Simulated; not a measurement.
Structure: wurtzite CsBr (no longer in that coordination), at its r2SCAN minimum. The symmetry is P6_3/mmc (No. 194, hexagonal); a = 6.216 Å, c = 7.262 Å in the conventional setting, 60.75 Å³ an atom. Around Cs lie 5 Br at 3.59–3.63 Å; around Br lie 5 Cs at 3.59–3.63 Å. The cell started from the wurtzite prototype, but the relaxation took it to the higher symmetry P6_3/mmc (No. 194), so the name no longer describes it.

```cif
data_structure
_symmetry_space_group_name_H-M 'P 1'
_symmetry_Int_Tables_number 1
_cell_length_a 6.2157
_cell_length_b 6.2157
_cell_length_c 7.2621
_cell_angle_alpha 90.000
_cell_angle_beta 90.000
_cell_angle_gamma 120.000
_cell_volume 242.98
loop_
_atom_site_label
_atom_site_type_symbol
_atom_site_fract_x
_atom_site_fract_y
_atom_site_fract_z
_atom_site_occupancy
Cs1 Cs 0.33333 0.66667 0.93749 1
Cs2 Cs 0.66667 0.33333 0.43749 1
Br1 Br 0.33333 0.66667 0.43751 1
Br2 Br 0.66667 0.33333 0.93751 1
```

3 runs of a PAW code on this cell differ in the functional (and in the settings that go with it). Levels are in eV from each run's valence top; v1 is the last filled band, c1 the first empty one.

Run A, mean stress 0.0 GPa (compression positive):
```tsv
point	v5	v3	v1	c1	c2	c3
Γ	-0.26	-0.25	0.00	4.66	6.84	6.84
M	-0.31	-0.10	-0.06	5.91	6.27	6.35
K	-0.35	-0.07	-0.05	5.68	5.76	7.28
A	-0.44	-0.27	-0.27	5.63	5.63	8.00
L	-0.54	-0.27	-0.14	6.28	6.28	7.62
H	-0.55	-0.28	-0.11	6.06	6.06	7.72
```

Run B, mean stress +0.2 GPa (compression positive):
```tsv
point	v5	v3	v1	c1	c2	c3
Γ	-0.26	-0.25	0.00	4.07	6.29	6.29
M	-0.32	-0.10	-0.06	5.42	5.78	5.81
K	-0.36	-0.08	-0.05	5.19	5.28	6.55
A	-0.45	-0.28	-0.28	5.04	5.04	7.38
L	-0.56	-0.28	-0.14	5.79	5.79	7.03
H	-0.57	-0.29	-0.11	5.56	5.56	7.11
```

Run C, mean stress -1.1 GPa (compression positive):
```tsv
point	v5	v3	v1	c1	c2	c3
Γ	-0.27	-0.26	0.00	3.83	6.08	6.08
M	-0.34	-0.10	-0.06	5.29	5.59	5.60
K	-0.38	-0.08	-0.05	5.05	5.07	6.27
A	-0.48	-0.29	-0.29	4.84	4.84	7.21
L	-0.60	-0.29	-0.15	5.64	5.64	6.84
H	-0.61	-0.30	-0.11	5.42	5.42	6.94
```

Task: Match the runs to LDA, PBE, r2SCAN.

Result: A is r2SCAN, B is PBE, C is LDA. In order of the gap: LDA 3.83, PBE 4.07, r2SCAN 4.66 eV.

No spin polarisation and no zero-point or thermal motion; the cell was built from a prototype and may be hypothetical.

The runs are scalar-relativistic, without spin-orbit coupling.

Wall times with 4 atoms in the input: LDA single point, 9.4 s; PBE band structure, 18 s; r2SCAN single point, 21 s; r2SCAN relaxation, 68 s; PBE relaxation, 95 s. They ran on 2 threads of Arm Neoverse N1. Launch command: `dft run input.yaml --threads 2 --pin off --max-ram 2211MiB --backend cpu --events-out ev --progress --plain --runs-dir out`. This isn't a like-for-like benchmark. The hosts were shared, so the times are rough. The program was a development build.
